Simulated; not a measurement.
System: CeAl3Pd2, a cell derived from the structure in space group 191 by a strain and random displacements, 6 atoms in the cell.

```
CELL_PARAMETERS angstrom
-0.07401 -0.01585 4.15292
5.31749 -0.03623 -0.09515
-2.69012 4.56029 0.02992
ATOMIC_POSITIONS crystal
Ce 0.41436 0.36604 0.57313
Al 0.94453 0.88352 0.57189
Al 0.93253 0.87946 0.06325
Al 0.92924 0.39458 0.11332
Pd 0.43972 0.05790 0.91882
Pd 0.43745 0.72251 0.25025
```

Computed with a development build, PBE, plane waves, PAW datasets (generated soft set 1).

Cutoff 420 eV; k-mesh 3×3×3 Γ-centred; Fermi–Dirac smearing of 0.15 eV; no spin polarisation; no spin–orbit coupling.

As given, the pressure is 12.89 GPa.

| atom | Fx (eV/Å) | Fy (eV/Å) | Fz (eV/Å) |
| --- | --- | --- | --- |
| Ce1 | 0.774 | 0.542 | 0.597 |
| Al2 | 0.254 | 0.828 | -0.413 |
| Al3 | -0.572 | 0.206 | -0.003 |
| Al4 | -0.217 | -0.917 | 0.164 |
| Pd5 | -0.115 | -0.351 | -0.252 |
| Pd6 | -0.125 | -0.308 | -0.092 |

Q: The cell is scaled to 98 % of its volume at fixed fractional coordinates. What happens?

A: The pressure goes up by 3.410 GPa to 16.305 GPa, a clamped-ion bulk modulus of about 169 GPa at this volume, and the free energy changes by +30.4 meV/atom.

| atom | Fx (eV/Å) | Fy (eV/Å) | Fz (eV/Å) |
| --- | --- | --- | --- |
| Ce1 | 0.822 | 0.584 | 0.618 |
| Al2 | 0.274 | 0.877 | -0.439 |
| Al3 | -0.613 | 0.204 | 0.001 |
| Al4 | -0.230 | -0.954 | 0.180 |
| Pd5 | -0.121 | -0.378 | -0.266 |
| Pd6 | -0.132 | -0.333 | -0.095 |

The stress includes the program's correction for the finite plane-wave basis.

The k-mesh is coarse, so these values belong to this mesh and can lie far from the converged ones. The open f shell is treated without spin here, so this is a model state and not the ground state.
